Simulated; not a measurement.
The cell is built from the D03 type as a first guess.

Na₃P: DFT, PBE, PAW with the program's default frozen-core files, scalar-relativistic.

The relaxation starts from this cell:

```xyz
4
Lattice="0.0000 3.7479 3.7479 3.7479 0.0000 3.7479 3.7479 3.7479 0.0000" Properties=species:S:1:pos:R:3 pbc="T T T"
P     0.0000    0.0000    0.0000
Na    3.7479    3.7479    3.7479
Na    1.8740    1.8740    1.8740
Na    5.6219    5.6219    5.6219
```

Output:

```
Engine: dft
Pseudopotentials: kind: paw
Pseudopotential: P, paw, valence charge 5, recommended cutoff 420 eV (normal)
Pseudopotential: Na, paw, valence charge 9, recommended cutoff 420 eV (normal)
Functional definition: PBE
  parameter kappa = 0.804
  parameter beta = 0.06672455060314922
  exchange = pbe_x(kappa = kappa, mu = beta*pi^2/3)
  correlation = pbe_c(beta = beta)
Crystal: 4 atoms, lattice volume = 105.293 Å³
Basis set: ecut = 420 eV, 2085 PW (Γ), exchange–correlation on 72×72×72 points (8 copies of the dense FFT grid, shifted against one another)
Bands: 20, of which v1, the nominal top of the filled ones, is band 16 counted from 1 (15 counted from 0)
Symmetry: 48 space group operations
Space group: Fm-3m (ITA 225), of the structure as read, at distance tolerance 4.7e-5 Å
k-points: 35 of 729
Non-local potential: P, projectors of the file, l = 0: 2, l = 1: 2, l = 2: 2
Non-local potential: Na, projectors of the file, l = 0: 3, l = 1: 2, l = 2: 1
PAW form: soft (Blöchl's): semilocal exchange-correlation on the pseudo side does not see the compensation charge
PAW one-centre angular grid: P, 110 points (default); XC on 64 Gauss nodes
PAW one-centre angular grid: Na, 110 points (default); XC on 64 Gauss nodes
Initial density: superposition of atomic densities (neutral atoms: chi_scale 0, normalization atom), corrected by the library's trained network
Initial wavefunctions: pseudopotential atomic-orbital guess
Functional: x = pbe(κ = 0.804, μ = 0.2195149727645171), c = pbe(β = 0.06672455060314922)
SCF iter   1: F=—  HF=-5215.863896 eV  |F-HF|=—  |Δ(HF+E_count)|=         —  Δρ=7.75e-4  dr2=1.71e-3  ethr=1.77e-3  ⟨swp⟩=5.8  Hψ=3079  notcnv=0
preconditioner: auto → none  [insulator: Δε(μ)=0.648 eV  Ē_g=6.149 eV  σ=0.080 eV  W_gap=0.97  n_scr=14 (ndim 8)  ℏωp=10.2 eV  f_vac=0.000  D(μ)=0.05/eV (n_scr^D=0)  ε∞_Penn≈3.8]
SCF iter   2: F=—  HF=-5215.862243 eV  |F-HF|=—  |Δ(HF+E_count)|=   1.65e-3  Δρ=7.24e-4  dr2=1.38e-3  ethr=5.33e-6  ⟨swp⟩=2.6  Hψ=1570  notcnv=0
SCF iter   3: F=—  HF=-5215.861975 eV  |F-HF|=—  |Δ(HF+E_count)|=   2.68e-4  Δρ=2.26e-4  dr2=1.11e-4  ethr=4.33e-6  ⟨swp⟩=2.0  Hψ=830  notcnv=0
SCF iter   4: F=—  HF=-5215.861962 eV  |F-HF|=—  |Δ(HF+E_count)|=   1.31e-5  Δρ=4.05e-5  dr2=1.44e-6  ethr=3.48e-7  ⟨swp⟩=2.0  Hψ=841  notcnv=0
SCF iter   5: F=—  HF=-5215.861997 eV  |F-HF|=—  |Δ(HF+E_count)|=   3.52e-5  Δρ=1.35e-5  dr2=1.78e-7  ethr=4.49e-9  ⟨swp⟩=2.7  Hψ=1298  notcnv=0
SCF iter   6: F=-5215.861997 eV  HF=-5215.861997 eV  |F-HF|=1.56e-8  |Δ(HF+E_count)|=   4.50e-9  Δρ=3.27e-6  dr2=3.02e-8  ethr=3.13e-10  ⟨swp⟩=4.2  Hψ=2102  notcnv=0
SCF 1 converged in 6 iterations: F = -5215.861997 eV  dr2 = 3.02e-8
  greatest PAW one-centre occupation: 0.999 electrons in one spin orbital (limit 2), on the Na atom at site 3 (counted from 0), in its partial waves of l = 0
relax step   1: F+E_penalty+E_count = -5215.86199696 eV  Δ(F+E_penalty+E_count) = +0.000e0 eV  max|allowed force component| = 6.361e-18 eV/Å  Δτ_max = 0.0000 Å  P = -3.593 GPa  Ω = 105.293 Å³  (6 SCF iters, dr2 threshold 1.00e-7 eV, accepted)
Crystal: 4 atoms, lattice volume = 96.122 Å³
Basis set: ecut = 420 eV, 1893 PW (Γ), exchange–correlation on 72×72×72 points (8 copies of the dense FFT grid, shifted against one another)
Initial density: handed on by an earlier stage of this run
Initial wavefunctions: those handed on with the density
iter 1 solved again at ethr=1.19e-5 eV; its pass at ethr=3.10e-3 eV (dr2=3.82e-3 eV) is discarded
SCF iter   1: F=—  HF=-5216.038508 eV  |F-HF|=—  |Δ(HF+E_count)|=         —  Δρ=1.28e-3  dr2=3.80e-3  ethr=1.19e-5  ⟨swp⟩=2.0  Hψ=4005  notcnv=0
preconditioner: auto → none  [insulator: Δε(μ)=0.722 eV  Ē_g=6.500 eV  σ=0.080 eV  W_gap=0.91  n_scr=14 (ndim 8)  ℏωp=10.7 eV  f_vac=0.000  D(μ)=0.03/eV (n_scr^D=0)  ε∞_Penn≈3.7]
SCF iter   2: F=—  HF=-5216.038238 eV  |F-HF|=—  |Δ(HF+E_count)|=   2.70e-4  Δρ=5.80e-4  dr2=6.06e-4  ethr=1.19e-5  ⟨swp⟩=2.0  Hψ=788  notcnv=0
SCF iter   3: F=—  HF=-5216.038290 eV  |F-HF|=—  |Δ(HF+E_count)|=   5.20e-5  Δρ=9.87e-5  dr2=7.70e-6  ethr=1.89e-6  ⟨swp⟩=2.0  Hψ=828  notcnv=0
SCF iter   4: F=—  HF=-5216.038299 eV  |F-HF|=—  |Δ(HF+E_count)|=   8.61e-6  Δρ=2.18e-5  dr2=2.14e-7  ethr=2.41e-8  ⟨swp⟩=2.0  Hψ=1228  notcnv=0
iter 5 did not close the SCF: its close was put off for the readings that it lacked (scf_convergence_deferred on its scf_iter line)
SCF iter   5: F=-5216.038299 eV  HF=-5216.038299 eV  |F-HF|=6.12e-9  |Δ(HF+E_count)|=   3.17e-8  Δρ=3.27e-6  dr2=7.83e-9  ethr=6.69e-10  ⟨swp⟩=2.0  Hψ=1236  notcnv=0
SCF iter   6: F=-5216.038299 eV  HF=-5216.038299 eV  |F-HF|=1.64e-11  |Δ(HF+E_count)|=   7.74e-9  Δρ=2.66e-7  dr2=5.10e-11  ethr=2.45e-11  ⟨swp⟩=2.0  Hψ=2129  notcnv=0
SCF 2 converged in 6 iterations: F = -5216.038299 eV  dr2 = 5.10e-11
relax step   2: F+E_penalty+E_count = -5216.03829885 eV  Δ(F+E_penalty+E_count) = -1.763e-1 eV  max|allowed force component| = 7.517e-18 eV/Å  Δτ_max = 0.0000 Å  P = -2.448 GPa  Ω = 96.122 Å³  energy of the carried Pulay correction = +2.945e-4 eV  (6 SCF iters, dr2 threshold 4.00e-7 eV, accepted)
Crystal: 4 atoms, lattice volume = 82.346 Å³
Basis set: ecut = 420 eV, 1639 PW (Γ), exchange–correlation on 72×72×72 points (8 copies of the dense FFT grid, shifted against one another)
iter 1 solved again at ethr=5.39e-5 eV; its pass at ethr=3.10e-3 eV (dr2=1.73e-2 eV) is discarded
SCF iter   1: F=—  HF=-5216.121813 eV  |F-HF|=—  |Δ(HF+E_count)|=         —  Δρ=2.82e-3  dr2=1.74e-2  ethr=5.39e-5  ⟨swp⟩=1.9  Hψ=4015  notcnv=0
preconditioner: auto → none  [insulator: Δε(μ)=0.761 eV  Ē_g=7.130 eV  σ=0.080 eV  W_gap=0.94  n_scr=14 (ndim 8)  ℏωp=11.6 eV  f_vac=0.000  D(μ)=0.00/eV (n_scr^D=0)  ε∞_Penn≈3.6]
SCF iter   2: F=—  HF=-5216.118995 eV  |F-HF|=—  |Δ(HF+E_count)|=   2.82e-3  Δρ=1.64e-3  dr2=2.75e-3  ethr=5.39e-5  ⟨swp⟩=2.0  Hψ=945  notcnv=0
SCF iter   3: F=—  HF=-5216.118614 eV  |F-HF|=—  |Δ(HF+E_count)|=   3.81e-4  Δρ=6.86e-4  dr2=3.81e-4  ethr=8.60e-6  ⟨swp⟩=2.0  Hψ=836  notcnv=0
SCF iter   4: F=—  HF=-5216.118727 eV  |F-HF|=—  |Δ(HF+E_count)|=   1.13e-4  Δρ=1.43e-4  dr2=1.26e-5  ethr=1.19e-6  ⟨swp⟩=2.0  Hψ=806  notcnv=0
SCF iter   5: F=-5216.118734 eV  HF=-5216.118733 eV  |F-HF|=2.56e-7  |Δ(HF+E_count)|=   5.87e-6  Δρ=1.85e-5  dr2=1.66e-7  ethr=1.25e-9  ⟨swp⟩=3.9  Hψ=2869  notcnv=0
SCF 3 converged in 5 iterations: F = -5216.118734 eV  dr2 = 1.66e-7
relax step   3: F+E_penalty+E_count = -5216.11873352 eV  Δ(F+E_penalty+E_count) = -8.043e-2 eV  max|allowed force component| = 4.106e-17 eV/Å  Δτ_max = 0.0000 Å  P = +1.081 GPa  Ω = 82.346 Å³  energy of the carried Pulay correction = +7.912e-4 eV  (5 SCF iters, dr2 threshold 4.00e-7 eV, accepted)
Crystal: 4 atoms, lattice volume = 86.127 Å³
Basis set: ecut = 420 eV, 1687 PW (Γ), exchange–correlation on 72×72×72 points (8 copies of the dense FFT grid, shifted against one another)
iter 1 solved again at ethr=6.94e-6 eV; its pass at ethr=3.10e-3 eV (dr2=2.22e-3 eV) is discarded
SCF iter   1: F=—  HF=-5216.128842 eV  |F-HF|=—  |Δ(HF+E_count)|=         —  Δρ=9.38e-4  dr2=2.21e-3  ethr=6.94e-6  ⟨swp⟩=2.0  Hψ=3926  notcnv=0
preconditioner: auto → none  [insulator: Δε(μ)=0.510 eV  Ē_g=6.893 eV  σ=0.080 eV  W_gap=0.73  n_scr=14 (ndim 8)  ℏωp=11.3 eV  f_vac=0.000  D(μ)=0.02/eV (n_scr^D=0)  ε∞_Penn≈3.7]
SCF iter   2: F=—  HF=-5216.128457 eV  |F-HF|=—  |Δ(HF+E_count)|=   3.84e-4  Δρ=5.61e-4  dr2=3.88e-4  ethr=6.91e-6  ⟨swp⟩=2.0  Hψ=853  notcnv=0
SCF iter   3: F=—  HF=-5216.128357 eV  |F-HF|=—  |Δ(HF+E_count)|=   9.99e-5  Δρ=2.17e-4  dr2=4.15e-5  ethr=1.21e-6  ⟨swp⟩=2.0  Hψ=845  notcnv=0
SCF iter   4: F=—  HF=-5216.128372 eV  |F-HF|=—  |Δ(HF+E_count)|=   1.48e-5  Δρ=3.45e-5  dr2=7.48e-7  ethr=1.30e-7  ⟨swp⟩=2.0  Hψ=815  notcnv=0
SCF iter   5: F=-5216.128372 eV  HF=-5216.128372 eV  |F-HF|=1.99e-8  |Δ(HF+E_count)|=   3.98e-7  Δρ=4.88e-6  dr2=1.12e-8  ethr=1.25e-9  ⟨swp⟩=4.9  Hψ=2130  notcnv=0
SCF 4 converged in 5 iterations: F = -5216.128372 eV  dr2 = 1.12e-8
relax step   4: F+E_penalty+E_count = -5216.12837241 eV  Δ(F+E_penalty+E_count) = -9.639e-3 eV  max|allowed force component| = 3.007e-17 eV/Å  Δτ_max = 0.0000 Å  P = -0.202 GPa  Ω = 86.127 Å³  energy of the carried Pulay correction = +6.477e-4 eV  (5 SCF iters, dr2 threshold 4.00e-7 eV, accepted)
Crystal: 4 atoms, lattice volume = 85.510 Å³
iter 1 solved again at ethr=1.76e-7 eV; its pass at ethr=3.10e-3 eV (dr2=5.64e-5 eV) is discarded
SCF iter   1: F=—  HF=-5216.128843 eV  |F-HF|=—  |Δ(HF+E_count)|=         —  Δρ=1.43e-4  dr2=5.01e-5  ethr=1.76e-7  ⟨swp⟩=2.2  Hψ=3694  notcnv=0
preconditioner: auto → none  [insulator: Δε(μ)=0.560 eV  Ē_g=6.939 eV  σ=0.080 eV  W_gap=0.79  n_scr=14 (ndim 8)  ℏωp=11.4 eV  f_vac=0.000  D(μ)=0.01/eV (n_scr^D=0)  ε∞_Penn≈3.7]
SCF iter   2: F=—  HF=-5216.128810 eV  |F-HF|=—  |Δ(HF+E_count)|=   3.28e-5  Δρ=8.53e-5  dr2=8.71e-6  ethr=1.57e-7  ⟨swp⟩=2.0  Hψ=841  notcnv=0
SCF iter   3: F=—  HF=-5216.128809 eV  |F-HF|=—  |Δ(HF+E_count)|=   1.62e-6  Δρ=3.33e-5  dr2=9.79e-7  ethr=2.72e-8  ⟨swp⟩=2.0  Hψ=838  notcnv=0
SCF iter   4: F=-5216.128809 eV  HF=-5216.128809 eV  |F-HF|=6.63e-9  |Δ(HF+E_count)|=   3.14e-7  Δρ=5.87e-6  dr2=2.18e-8  ethr=3.17e-10  ⟨swp⟩=3.1  Hψ=2352  notcnv=0
SCF 5 converged in 4 iterations: F = -5216.128809 eV  dr2 = 2.18e-8
relax step   5: F+E_penalty+E_count = -5216.12880918 eV  Δ(F+E_penalty+E_count) = -4.368e-4 eV  max|allowed force component| = 4.337e-17 eV/Å  Δτ_max = 0.0000 Å  P = -0.012 GPa  Ω = 85.510 Å³  energy of the carried Pulay correction = +6.707e-4 eV  (4 SCF iters, dr2 threshold 1.02e-7 eV, accepted)
Initial wavefunctions: pseudopotential atomic-orbital guess (no wavefunctions were taken with the density)
iter 1 solved again at ethr=2.16e-6 eV; its pass at ethr=3.10e-3 eV (dr2=6.90e-4 eV) is discarded
SCF iter   1: F=—  HF=-5216.127766 eV  |F-HF|=—  |Δ(HF+E_count)|=         —  Δρ=1.49e-4  dr2=2.49e-6  ethr=2.16e-6  ⟨swp⟩=2.7  Hψ=4725  notcnv=0
eigensolver tolerance schedule: the retry pair's looser diagonalisation over-reported the residual by 275.73 of it (diagonalisation noise at 0.24 of the residual, at the tolerance the schedule requests for it); recorded, not acted on — ethr = c·dr2/N_el stays at c = 1.0e-1
preconditioner: auto → none  [insulator: Δε(μ)=0.557 eV  Ē_g=6.937 eV  σ=0.080 eV  W_gap=0.79  n_scr=14 (ndim 8)  ℏωp=11.4 eV  f_vac=0.000  D(μ)=0.01/eV (n_scr^D=0)  ε∞_Penn≈3.7]
SCF iter   2: F=—  HF=-5216.127746 eV  |F-HF|=—  |Δ(HF+E_count)|=   1.96e-5  Δρ=6.66e-5  dr2=4.52e-7  ethr=7.79e-9  ⟨swp⟩=2.3  Hψ=1164  notcnv=0
SCF iter   3: F=—  HF=-5216.127747 eV  |F-HF|=—  |Δ(HF+E_count)|=   1.26e-6  Δρ=1.58e-5  dr2=2.61e-8  ethr=1.41e-9  ⟨swp⟩=2.4  Hψ=1258  notcnv=0
SCF iter   4: F=—  HF=-5216.127747 eV  |F-HF|=—  |Δ(HF+E_count)|=   8.01e-8  Δρ=1.47e-6  dr2=4.27e-9  ethr=8.16e-11  ⟨swp⟩=3.0  Hψ=1320  notcnv=0
SCF iter   5: F=—  HF=-5216.127747 eV  |F-HF|=—  |Δ(HF+E_count)|=  7.97e-10  Δρ=3.25e-7  dr2=6.96e-11  ethr=1.33e-11  ⟨swp⟩=2.0  Hψ=865  notcnv=0
SCF iter   6: F=-5216.127747 eV  HF=-5216.127747 eV  |F-HF|=1.82e-12  |Δ(HF+E_count)|=  2.64e-11  Δρ=5.20e-8  dr2=1.48e-12  ethr=1.00e-12  ⟨swp⟩=4.3  Hψ=2085  notcnv=0
SCF 6 converged in 6 iterations: F = -5216.127747 eV  dr2 = 1.48e-12
relax step   6: F+E_penalty+E_count = -5216.12774743 eV  Δ(F+E_penalty+E_count) = +1.062e-3 eV  max|allowed force component| = 2.544e-17 eV/Å  Δτ_max = 0.0000 Å  P = -0.007 GPa  Ω = 85.510 Å³  stress off target by 7.32e-3 GPa  SCF on the basis re-selected at this cell (its energy is not comparable with the rows above)  (6 SCF iters)
basis re-selected at this cell: Δ(F+E_penalty+E_count) = +1.062e-3 eV, ΔP = +0.005 GPa vs the last step (what re-selecting the basis moved, of the pressure what is left beyond the Pulay correction that the steps carried, after the strain that the cell walked since its last selection, with what the two solves' SCF thresholds leave and, on support functions, any second-order correction that the steps lacked; it is no measure of the basis error at this ecutwfc). This SCF's stress stands 7.32e-3 GPa from its target on what of the cell is left free (relax.cell.stress_tol is 5.00e-2 GPa) and its largest allowed force component is 2.54e-17 eV/Å (relax.f_tol is 5.00e-3 eV/Å): within both
SCF converged after 6 iterations
Free energy (F): -5216.127747 eV
Harris-Foulkes:  -5216.127747 eV  (|F-HF|=1.82e-12)
Internal energy: -5216.127276 eV  (E = F + TS)
E sigma→0 (E₀):  -5216.127512 eV
Entropy (-TS):   -0.000472 eV (-0.118 meV/atom)
Fermi energy:    4.392737 eV
--- Per-component energies (eV) ---
  E_band       = -638.655138
  E_kinetic    = 431.226985
  E_local      = -3940.044120  (includes V_loc(G=0)·N_el)
  E_nonlocal   = 379.297950
  E_hartree    = 1414.409172
  E_xc         = -178.672923
  E_vxc        = -211.393176  (∫ρ·V_xc dr)
  E_paw        = -1358.525475  (= ΣΔE_a)
  E_vpaw       = -126.561023  (= ΣTr[D̂ρ^β])
  E_aug_tail   = -0.000080  (compensation charges beyond the density's cutoff)
  E_ewald      = -1963.818784
  E_smearing   = -0.000472  (= −TS)
  E_closure    = 0.000000  (closes the sum)
  Σ components = -5216.127747   (vs F -5216.127747, Δ=0.00e0)
--- Forces (eV/Å), atoms counted from 1 ---
  atom   1  P      0.00000000    -0.00000000     0.00000000
  atom   2  Na     0.00000000    -0.00000000     0.00000000
  atom   3  Na     0.00000000     0.00000000     0.00000000
  atom   4  Na    -0.00000000    -0.00000000    -0.00000000
  max |Σ_I F_I| component: 1.04e-17 eV/Å
--- Stress (GPa, compression-positive) ---
       -0.007320      -0.000000      -0.000000
       -0.000000      -0.007320      -0.000000
       -0.000000      -0.000000      -0.007320
  P = ⅓ Tr σ = -0.0073 GPa (-0.073 kbar)
--- Relaxed structure (5 steps of the walk, 5 accepted, 1 SCFs on fresh bases) ---
  F+E_penalty+E_count = -5216.12774743 eV   max|allowed force component| = 2.544e-17 eV/Å   (the final SCF, on the basis selected at the relaxed cell)
  cell:  # Å, volume = 85.5099 Å³
    - [-2.4712552055863403e-33, 3.496730052411997, 3.496730052411997]
    - [3.496730052411997, 4.713216826748214e-34, 3.496730052411997]
    - [3.496730052411997, 3.496730052411997, 8.152595252632941e-34]
  atoms:
    - { symbol: P, position: [-2.547920163154552e-34, 8.751784594028767e-35, 1.4720126993014744e-34] }
    - { symbol: Na, position: [0.5, 0.5, 0.5] }
    - { symbol: Na, position: [0.25, 0.25, 0.25] }
    - { symbol: Na, position: [0.7500000000000001, 0.7500000000000001, 0.7500000000000001] }
```

The run behind this (4 atoms in its input) needed 14 s of wall time on one thread (processor not recorded). Command: `dft run input.yaml --threads 1 --pin off --max-ram 3072MiB --backend cpu --events-out ev --progress --plain --runs-dir out`. The program was a development build.
